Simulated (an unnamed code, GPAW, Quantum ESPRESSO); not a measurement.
# Photoemission of NH2 on a SiC sheet in every 8 sites, part 2 of 9

Wanted: the XPS lines and the band structure of NH2 on a SiC sheet in every 8 sites.

unnamed code, Quantum ESPRESSO 7.5 and GPAW 26.7.0; DFT, PBE, plane-wave PAW, default files, scalar-relativistic (the session's first sound run).

So far, gap on the path (eV): step 2 (the plain sheet) 2.55.

## 3. Relaxation

System of this step: Si4H2C4N. The cell holds 11 atoms: 2 H, 1 N, 4 C and 4 Si. Its edges and angles: a = 6.190 Å, b = 6.190 Å, c = 16.402 Å, α = 90.0°, β = 90.0°, γ = 120.0°. It derives from SiC. How the cell was made: modified sheet; group set above the sheet; group: NH2. Vacuum lies along c.

The cut or typed positions aren't at rest, and spectra shift with geometry, so the relaxation comes first. A dipole correction cancels the field between unlike faces.

Contents of input.yaml:

```yaml
crystal:
  lattice:
    - [6.19, 0.0, 0.0]
    - [-3.095, 5.3606972494, 0.0]
    - [0.0, 0.0, 16.401731504]
  atoms:
    - { symbol: H, position: [0.705128638, 0.167249919, 0.573215791], spin: 0.3 }
    - { symbol: H, position: [0.962175314, 0.170047823, 0.572757673], spin: 0.3 }
    - { symbol: "N", position: [0.827037156, 0.161823852, 0.539188533], spin: 0.3 }
    - { symbol: C, position: [0.835206059, 0.170538485, 0.446581614], spin: 0.3 }
    - { symbol: C, position: [0.338222779, 0.67028295, 0.430764348] }
    - { symbol: Si, position: [0.167750607, 0.836169866, 0.430355875] }
    - { symbol: Si, position: [0.670345543, 0.337522484, 0.429384467], spin: 0.3 }
    - { symbol: C, position: [0.831468937, 0.666894164, 0.429376669] }
    - { symbol: C, position: [0.331812794, 0.167728798, 0.42858868] }
    - { symbol: Si, position: [0.668252599, 0.833833467, 0.428137206], spin: 0.3 }
    - { symbol: Si, position: [0.171704082, 0.338304211, 0.426784209], spin: 0.3 }
magnetization:
  spin_polarized: true
kpoints:
  mp_grid: { grid: [6, 6, 1] }
scf:
  occupations: { method: fermi_dirac, width: 0.03 }
  n_extra_bands: 10
hamiltonian:
  xc: pbe
  pseudopotentials: { kind: paw }
output:
  forces: true
  write_potential: true
  volumetric_format: []
efield:
  axis: 3
  dipole_correction: true
relax:
  f_tol: 0.03
  max_steps: 45
```

The run is started by

```bash
$ dft run input.yaml --threads 8 --pin off --max-ram 22528MiB --backend cpu --events-out ev --progress --plain --runs-dir out
```

Numbers of over 12 decimals in the logs are rounded to 6 here.

The program printed:

```text
Warning: the band count 30 (scf.n_extra_bands) hosts the net moment |M| = 2.1000 μB (N_el = 39) but caps the reachable moment at 2·n_bands − N_el = 21.0000 μB, below the 32 bands that the automatic rule leaves for it — a moment growing past the seed, or the majority channel's smearing tail, pins there with fewer empty majority states than that count leaves; raise or omit scf.n_extra_bands unless the cap is intended
[...]
Crystal: 11 atoms, lattice volume = 544.254 Å³
Basis set: ecut = 420 eV, 10717 PW (Γ), exchange–correlation on 90×90×240 points (8 copies of the dense FFT grid, shifted against one another)
Bands: 30, of which v1, the nominal top of the filled ones, is band 20 counted from 1 (19 counted from 0)
Symmetry: 1 space group operations
k-points: 20 of 36 (time reversal used)
[...]
Starting moments: Σ|m| = 2.1 μB on 7 of 11 sites
[...]
SCF iter   1: F=—  HF=-3969.693283 eV  |F-HF|=—  |Δ(HF+E_count)|=         —  Δρ=3.97e-2 (↑3.49e-2 ↓3.97e-2)  dr2=3.98e1  dr2_m=1.99e-1  M=0.828 μB ∫|m|=0.867 μB  β_m=0.30  ethr=3.10e-3  p=0.000 e·Å  D=4.72e-8 V/Å  ΔV_dip=-0.00 eV  dr2_dipole=4.72e-3  V_vac-E_F(+/−)=5.42/5.42 eV  ⟨swp⟩=13.9  Hψ=8645  notcnv=0
efield: sawtooth ramp at fractional position 0.9500 (placed from the atoms, in the widest stretch of the axis that holds none; the zero of the levels goes with the place), width 0.1000; the density the first Hamiltonian is built on has a dipole p = 0.000 e·Å; the dipole correction subtracts the counter field D = 4.72e-8 V/Å, which shifts the + side's vacuum level by -0.00 eV against the − side's; the planar-averaged density in the ramp window peaks in size at 1.3e-6 e/Å³
[...]
spin=Collinear: LDOS preconditioning applied to the charge; magnetization (m = ρ↑ − ρ↓) channel mixes plain (no charge-response kernel on spin).
SCF iter   2: F=—  HF=-3960.881695 eV  |F-HF|=—  |Δ(HF+E_count)|=    8.81e0  Δρ=2.12e-2 (↑1.69e-2 ↓2.12e-2)  dr2=1.04e1  dr2_m=1.07e-1  M=0.790 μB ∫|m|=0.833 μB  β_m=0.30  ethr=3.10e-3  p=0.094 e·Å  D=3.14e-2 V/Å  ΔV_dip=-0.51 eV  dr2_dipole=9.46e-3  V_vac-E_F(+/−)=4.33/4.84 eV  ⟨swp⟩=4.4  Hψ=3286  notcnv=0  defer=174  κ⁻¹=1.0e0(r=1)
[...]
SCF iter  13: F=—  HF=-3958.110905 eV  |F-HF|=—  |Δ(HF+E_count)|=   5.87e-4  Δρ=2.42e-4 (↑2.42e-4 ↓2.39e-4)  dr2=2.98e-6  dr2_m=2.89e-4  M=0.881 μB ∫|m|=1.017 μB  β_m=1.20  ethr=1.03e-8  p=0.195 e·Å  D=6.47e-2 V/Å  ΔV_dip=-1.06 eV  dr2_dipole=1.01e-7  V_vac-E_F(+/−)=2.22/3.29 eV  ⟨swp⟩=12.6  Hψ=9840  notcnv=0
[...]
spin-set hold released at iteration 13 (site moments contracting): the magnetisation degrees of freedom join the quasi-Newton model from the next iteration; the mixer history was flushed
SCF iter  14: F=—  HF=-3958.111944 eV  |F-HF|=—  |Δ(HF+E_count)|=   1.04e-3  Δρ=7.98e-5 (↑7.98e-5 ↓7.83e-5)  dr2=1.81e-5  dr2_m=2.95e-5  M=0.886 μB ∫|m|=1.045 μB  β_m=0.35  ethr=7.64e-9  p=0.195 e·Å  D=6.48e-2 V/Å  ΔV_dip=-1.06 eV  dr2_dipole=7.61e-7  V_vac-E_F(+/−)=2.21/3.27 eV  ⟨swp⟩=13.9  Hψ=11674  notcnv=0
density mixer auto → msr1: a metal under ldos (density of states about μ 0.45 of a free-electron gas's, 50 screened modes)
SCF iter  15: F=—  HF=-3958.111998 eV  |F-HF|=—  |Δ(HF+E_count)|=   5.46e-5  Δρ=5.16e-5 (↑5.16e-5 ↓5.01e-5)  dr2=9.72e-6  dr2_m=1.18e-5  M=0.887 μB ∫|m|=1.051 μB  β_m=0.67  ethr=7.64e-9  p=0.195 e·Å  D=6.49e-2 V/Å  ΔV_dip=-1.06 eV  dr2_dipole=2.82e-7  V_vac-E_F(+/−)=2.20/3.27 eV  ⟨swp⟩=12.5  Hψ=9610  notcnv=0
[...]
SCF iter  18: F=-3958.112017 eV  HF=-3958.112017 eV  |F-HF|=1.40e-8  |Δ(HF+E_count)|=   3.68e-7  Δρ=1.70e-6 (↑1.25e-6 ↓1.70e-6)  dr2=3.50e-8  dr2_m=7.75e-9  M=0.887 μB ∫|m|=1.056 μB  ethr=3.10e-10  p=0.196 e·Å  D=6.51e-2 V/Å  ΔV_dip=-1.07 eV  dr2_dipole=2.29e-9  V_vac-E_F(+/−)=2.20/3.27 eV  ⟨swp⟩=10.6  Hψ=8211  notcnv=0
SCF 1 converged in 18 iterations: F = -3958.112017 eV  dr2 = 3.50e-8
[...]
relax step   1: F+E_penalty+E_count = -3958.11201742 eV  Δ(F+E_penalty+E_count) = +0.000e0 eV  max|allowed force component| = 3.212e0 eV/Å  Δτ_max = 0.0000 Å  (18 SCF iters, dr2 threshold 2.25e-5 eV, accepted)
[...]
Starting moments: Σ|m| = 2.1 μB on 7 of 11 sites; this step starts from the density that it was given
[...]
iter 1 solved again at ethr=9.81e-4 eV; its pass at ethr=3.10e-3 eV (dr2=3.83e-1 eV) is discarded
SCF iter   1: F=—  HF=-3958.689059 eV  |F-HF|=—  |Δ(HF+E_count)|=         —  Δρ=6.25e-3 (↑5.12e-3 ↓6.25e-3)  dr2=4.13e-1  dr2_m=6.68e-3  M=0.878 μB ∫|m|=1.030 μB  β_m=1.20  ethr=9.81e-4  p=0.196 e·Å  D=6.51e-2 V/Å  ΔV_dip=-1.07 eV  dr2_dipole=1.49e-3  V_vac-E_F(+/−)=2.43/3.50 eV  ⟨swp⟩=1.0  Hψ=6854  notcnv=0  defer=100
efield: sawtooth ramp at fractional position 0.9500 (handed on by an earlier solve), width 0.1000; the density the first Hamiltonian is built on has a dipole p = 0.196 e·Å; the dipole correction subtracts the counter field D = 6.51e-2 V/Å, which shifts the + side's vacuum level by -1.07 eV against the − side's; the planar-averaged density in the ramp window peaks in size at 3.8e-6 e/Å³
[...]
spin=Collinear: Resta preconditioning applied to the charge; magnetization (m = ρ↑ − ρ↓) channel mixes plain (no charge-response kernel on spin).
SCF iter   2: F=—  HF=-3958.630998 eV  |F-HF|=—  |Δ(HF+E_count)|=   5.81e-2  Δρ=3.42e-3 (↑3.35e-3 ↓3.42e-3)  dr2=1.22e-1  dr2_m=1.45e-4  M=0.886 μB ∫|m|=1.005 μB  β_m=1.20  ethr=9.81e-4  p=0.208 e·Å  D=6.92e-2 V/Å  ΔV_dip=-1.14 eV  dr2_dipole=2.32e-4  V_vac-E_F(+/−)=2.44/3.58 eV  ⟨swp⟩=2.0  Hψ=1958  notcnv=0  defer=100  κ⁻¹=1.0e0(r=1)
density mixer auto → broyden: gapped, with many states about μ (density of states about μ 0.40 of a free-electron gas's, 50 screened modes)
SCF iter   3: F=—  HF=-3958.609676 eV  |F-HF|=—  |Δ(HF+E_count)|=   2.13e-2  Δρ=1.68e-3 (↑1.68e-3 ↓1.67e-3)  dr2=2.47e-2  dr2_m=2.27e-5  M=0.889 μB ∫|m|=1.000 μB  β_m=1.20  ethr=3.13e-4  p=0.197 e·Å  D=6.55e-2 V/Å  ΔV_dip=-1.07 eV  dr2_dipole=2.14e-5  V_vac-E_F(+/−)=2.50/3.58 eV  ⟨swp⟩=2.5  Hψ=1972  notcnv=0  defer=135  κ⁻¹=1.3e-1(r=2)
[...]
SCF iter   7: F=-3958.609353 eV  HF=-3958.609351 eV  |F-HF|=1.60e-6  |Δ(HF+E_count)|=   1.06e-5  Δρ=1.94e-5 (↑1.94e-5 ↓1.87e-5)  dr2=5.53e-6  dr2_m=4.52e-8  M=0.890 μB ∫|m|=1.003 μB  ethr=5.63e-8  p=0.201 e·Å  D=6.69e-2 V/Å  ΔV_dip=-1.10 eV  dr2_dipole=6.69e-8  V_vac-E_F(+/−)=2.46/3.56 eV  ⟨swp⟩=9.4  Hψ=8937  notcnv=0
SCF 2 converged in 7 iterations: F = -3958.609353 eV  dr2 = 5.53e-6
[...]
relax step   2: F+E_penalty+E_count = -3958.60935298 eV  Δ(F+E_penalty+E_count) = -4.973e-1 eV  max|allowed force component| = 1.340e0 eV/Å  Δτ_max = 0.1343 Å  (7 SCF iters, dr2 threshold 1.00e-4 eV, accepted)
[...]
SCF iter   8: F=-3958.805561 eV  HF=-3958.805561 eV  |F-HF|=2.86e-7  |Δ(HF+E_count)|=   1.22e-6  Δρ=4.05e-6 (↑4.05e-6 ↓3.15e-6)  dr2=1.39e-7  dr2_m=4.24e-8  M=0.928 μB ∫|m|=0.968 μB  ethr=3.14e-9  p=0.184 e·Å  D=6.11e-2 V/Å  ΔV_dip=-1.00 eV  dr2_dipole=3.58e-10  V_vac-E_F(+/−)=2.87/3.88 eV  ⟨swp⟩=8.4  Hψ=8450  notcnv=0
SCF 3 converged in 8 iterations: F = -3958.805561 eV  dr2 = 1.39e-7
[...]
relax step   3: F+E_penalty+E_count = -3958.80556140 eV  Δ(F+E_penalty+E_count) = -1.962e-1 eV  max|allowed force component| = 7.788e-1 eV/Å  Δτ_max = 0.1543 Å  (8 SCF iters, dr2 threshold 1.00e-4 eV, accepted)
[... from here on, the SCF cycles and remarks between the steps are left out ...]
relax step   4: F+E_penalty+E_count = -3958.84105902 eV  Δ(F+E_penalty+E_count) = -3.550e-2 eV  max|allowed force component| = 6.528e-1 eV/Å  Δτ_max = 0.2000 Å  (8 SCF iters, dr2 threshold 1.00e-4 eV, accepted)
relax step   5: F+E_penalty+E_count = -3958.92143325 eV  Δ(F+E_penalty+E_count) = -8.037e-2 eV  max|allowed force component| = 2.849e-1 eV/Å  Δτ_max = 0.1937 Å  (8 SCF iters, dr2 threshold 1.00e-4 eV, accepted)
relax step   6: F+E_penalty+E_count = -3958.93331100 eV  Δ(F+E_penalty+E_count) = -1.188e-2 eV  max|allowed force component| = 1.553e-1 eV/Å  Δτ_max = 0.2000 Å  (8 SCF iters, dr2 threshold 1.55e-5 eV, accepted)
relax step   7: F+E_penalty+E_count = -3958.94477013 eV  Δ(F+E_penalty+E_count) = -1.146e-2 eV  max|allowed force component| = 1.161e-1 eV/Å  Δτ_max = 0.1783 Å  (8 SCF iters, dr2 threshold 4.59e-6 eV, accepted)
relax step   8: F+E_penalty+E_count = -3958.93369585 eV  Δ(F+E_penalty+E_count) = +1.107e-2 eV  max|allowed force component| = 9.004e-1 eV/Å  Δτ_max = 0.1967 Å  (9 SCF iters, dr2 threshold 4.00e-6 eV, rejected (line search))
relax step   9: F+E_penalty+E_count = -3958.95254522 eV  Δ(F+E_penalty+E_count) = -7.775e-3 eV  max|allowed force component| = 5.536e-2 eV/Å  Δτ_max = 0.0984 Å  (10 SCF iters, accepted)
relax step  10: F+E_penalty+E_count = -3958.95800982 eV  Δ(F+E_penalty+E_count) = -5.465e-3 eV  max|allowed force component| = 2.292e-1 eV/Å  Δτ_max = 0.0979 Å  (10 SCF iters, accepted)
relax step  11: F+E_penalty+E_count = -3958.96880178 eV  Δ(F+E_penalty+E_count) = -1.079e-2 eV  max|allowed force component| = 1.180e-1 eV/Å  Δτ_max = 0.1500 Å  (8 SCF iters, dr2 threshold 1.19e-5 eV, accepted)
relax step  12: F+E_penalty+E_count = -3958.97179637 eV  Δ(F+E_penalty+E_count) = -2.995e-3 eV  max|allowed force component| = 2.803e-1 eV/Å  Δτ_max = 0.2000 Å  (9 SCF iters, dr2 threshold 3.69e-6 eV, accepted)
relax step  13: F+E_penalty+E_count = -3958.97894914 eV  Δ(F+E_penalty+E_count) = -7.153e-3 eV  max|allowed force component| = 2.254e-2 eV/Å  Δτ_max = 0.0924 Å  (8 SCF iters, dr2 threshold 2.08e-5 eV, accepted)
relax step  14: F+E_penalty+E_count = -3958.97894917 eV  Δ(F+E_penalty+E_count) = -3.174e-8 eV  max|allowed force component| = 2.251e-2 eV/Å  Δτ_max = 0.0000 Å  (4 SCF iters, accepted)
relax step  15: F+E_penalty+E_count = -3958.97900090 eV  Δ(F+E_penalty+E_count) = -5.172e-5 eV  max|allowed force component| = 1.460e-1 eV/Å  Δτ_max = 0.0577 Å  (10 SCF iters, accepted)
relax step  16: F+E_penalty+E_count = -3958.97962804 eV  Δ(F+E_penalty+E_count) = -6.271e-4 eV  max|allowed force component| = 7.855e-3 eV/Å  Δτ_max = 0.0086 Å  (6 SCF iters, dr2 threshold 2.13e-5 eV, accepted)
[...]
SCF iter   4: F=-3958.979628 eV  HF=-3958.979628 eV  |F-HF|=1.08e-10  |Δ(HF+E_count)|=   6.43e-9  Δρ=1.88e-7 (↑1.88e-7 ↓1.67e-7)  dr2=8.16e-10  dr2_m=5.10e-11  M=0.905 μB ∫|m|=0.950 μB  ethr=2.03e-11  p=0.106 e·Å  D=3.53e-2 V/Å  ΔV_dip=-0.58 eV  dr2_dipole=3.00e-12  V_vac-E_F(+/−)=3.33/3.91 eV  ⟨swp⟩=6.1  Hψ=6679  notcnv=0
SCF 17 converged in 4 iterations: F = -3958.979628 eV  dr2 = 8.16e-10
relax step  17: F+E_penalty+E_count = -3958.97962812 eV  Δ(F+E_penalty+E_count) = -7.802e-8 eV  max|allowed force component| = 8.010e-3 eV/Å  Δτ_max = 0.0000 Å  (4 SCF iters, accepted)
NSCF: frozen V_eff on 20 k-points
the band table was solved once a step of the walk had ended and its energy, with any forces and stress, was formed, with the checks that follow a solve (9259 applications of the Hamiltonian). They found nothing against the state; the energy, forces and stress were not computed again (output.eigenvalues in the input reference)
WARN: The output density's exchange-correlation potential varies sharply where the density is thin. Do not read a vacuum level from v_tot or v_xc, or from such a field of the output density. On a cell that repeats whose density bears no net charge and no dipole along the vacuum's axis use v_es (v_loc + v_h of the components); under efield.dipole_correction with no amplitude use v_es + v_field, which holds any externa [...]
SCF converged after 4 iterations
Magnetization: 0.9051 μB (19.9525 up, 19.0475 down)
Absolute magnetization: 0.9518 μB (∫|ρ↑−ρ↓|, with the PAW one-centre terms)
[...]
Per-site moments (μB) at R_I (Å): [(-0.000140487, 0.422477), (-0.000150492, 0.422472), (0.020521, 0.422472), (0.010001, 0.620156), (-0.00145411, 0.737941), (0.020848, 0.736076), (0.031019, 0.742153), (0.000656355, 0.736097), (0.00081282, 0.736076), (0.027746, 0.738744), (0.028188, 0.738936)]
Free energy (F): -3958.979628 eV
[...]
Internal energy: -3958.976595 eV  (E = F + TS)
E sigma→0 (E₀):  -3958.978112 eV
Entropy (-TS):   -0.003033 eV (-0.276 meV/atom)
Fermi energy:    -1.089837 eV
Dipole field:    D = 0.035292 V/Å  (p = 0.106150 e·Å, saw-weighted, corrected)
Work function:   Φ+ = 3.3311 eV   Φ− = 3.9099 eV
Levels:          The Fermi level and band energies are counted from a zero that moves with the ramp; work functions are not
[...]
--- Forces (eV/Å), atoms counted from 1 ---
  atom   1  H      0.00124744    -0.00109047     0.00197778
  atom   2  H      0.00044377    -0.00045937     0.00160897
  atom   3  N     -0.00028739    -0.00079435     0.00380514
  atom   4  C     -0.00028786    -0.00061039     0.00539306
  atom   5  C     -0.00041194    -0.00011043    -0.00020961
  atom   6  Si    -0.00055269     0.00031460    -0.00167359
  atom   7  Si    -0.00800985     0.00393158    -0.00354047
  atom   8  C      0.00001679     0.00047129     0.00006871
  atom   9  C     -0.00002993    -0.00027039    -0.00194670
  atom  10  Si     0.00183302    -0.00179149    -0.00349237
  atom  11  Si     0.00604054     0.00040085    -0.00201429
  max |Σ_I F_I| component: 2.34e-5 eV/Å
--- Band table (eV; the first three rows and the last of 40) ---
  k-point 0 ↑: bands = [... 16 lower, -3.2563, -3.2132, -2.9290, -1.2844, -0.2479, -0.1765, 0.2061, 0.6538, ... 6 higher]
  k-point 1 ↑: bands = [... 16 lower, -3.5299, -3.2539, -3.0495, -1.3299, -0.1862, -0.0731, 0.5543, 0.9193, ... 6 higher]
  k-point 2 ↑: bands = [... 16 lower, -4.1888, -3.2818, -3.2231, -1.5579, 0.1858, 0.2740, 1.1886, 1.5907, ... 6 higher]
  k-point 19 ↓: bands = [... 16 lower, -4.5288, -3.6437, -3.1991, -1.0641, 0.8137, 1.0538, 1.5308, 2.0323, ... 6 higher]
--- Relaxed structure (17 steps of the walk, 16 accepted, 0 SCFs on fresh bases) ---
  F+E_penalty+E_count = -3958.97962812 eV   max|allowed force component| = 8.010e-3 eV/Å
  atoms:
    - { symbol: H, position: [0.664134, 0.074363, 0.578513] }
    - { symbol: H, position: [0.930345, 0.338570, 0.578477] }
    - { symbol: N, position: [0.843058, 0.159557, 0.556677] }
    - { symbol: C, position: [0.841228, 0.161241, 0.465022] }
    - { symbol: C, position: [0.342149, 0.660247, 0.424473] }
    - { symbol: Si, position: [0.175369, 0.827173, 0.423665] }
    - { symbol: Si, position: [0.677676, 0.324835, 0.418552] }
    - { symbol: C, position: [0.842529, 0.660278, 0.421948] }
    - { symbol: C, position: [0.342216, 0.160002, 0.421932] }
    - { symbol: Si, position: [0.677884, 0.829683, 0.423044] }
    - { symbol: Si, position: [0.172517, 0.324444, 0.422832] }
```

It took 3.5 min on 8 threads of Arm Neoverse V1, shared host; peak memory 1.5 GiB.

Relaxation path:

| step | energy less that of the first step (eV) | largest force component (eV/Å) |
| --- | --- | --- |
| 1 | 0.0000 | 3.2118 |
| 2 | -0.4973 | 1.3400 |
| 3 | -0.6935 | 0.7788 |
| 4 | -0.7290 | 0.6528 |
| 5 | -0.8094 | 0.2849 |
| 6 | -0.8213 | 0.1553 |
| 7 | -0.8328 | 0.1161 |
| 8 | -0.8217 | 0.9004 |
| 9 | -0.8405 | 0.0554 |
| 10 | -0.8460 | 0.2292 |
| 11 | -0.8568 | 0.1180 |
| 12 | -0.8598 | 0.2803 |
| 13 | -0.8669 | 0.0225 |
| 14 | -0.8669 | 0.0225 |
| 15 | -0.8670 | 0.1460 |
| 16 | -0.8676 | 0.0079 |
| 17 | -0.8676 | 0.0080 |

Relaxation step 8 was tried and not accepted.

The atoms that moved most (Å):

| atom | dx | dy | dz | length |
| --- | --- | --- | --- | --- |
| H2 | -0.719 | 0.903 | 0.094 | 1.158 |
| H1 | 0.034 | -0.498 | 0.087 | 0.507 |
| C4 | 0.066 | -0.050 | 0.302 | 0.314 |
| N3 | 0.106 | -0.012 | 0.287 | 0.306 |
| Si7 | 0.085 | -0.068 | -0.178 | 0.208 |
| C8 | 0.089 | -0.035 | -0.122 | 0.155 |
| C9 | 0.088 | -0.041 | -0.109 | 0.146 |
| Si6 | 0.075 | -0.048 | -0.110 | 0.141 |

This step gave:

```yaml
free_energy: -3958.9796 eV
energy_at_zero_smearing: -3958.9781 eV
smearing_term_ts: 0.003033 eV
fermi_energy: -1.090 eV
magnetization: 0.9051 μB
absolute_magnetization: 0.9518 μB
symmetry_operations: 1
work_function_upper_face: 3.331 eV
work_function_lower_face: 3.910 eV
```

The relaxation ends 79 meV an atom lower, with a largest force component of 0.0080 eV/Å.

(Continued in part 3 of 9.)

[Logs are printed without paths, hosts, clocks, repeated set-up lines and the standing remarks that a program may print on its own settings, such as how far it seeks lower states.]

[Hosts, paths, dates, database ids (printed as entryN), source tags and the programs' standing remarks are cut or masked in the printed files.]

[Maps of the electrostatic potential energy from the unnamed code leave out the sawtooth potential of an applied field or a dipole correction, so their vacuum need not be flat; work functions include it.]
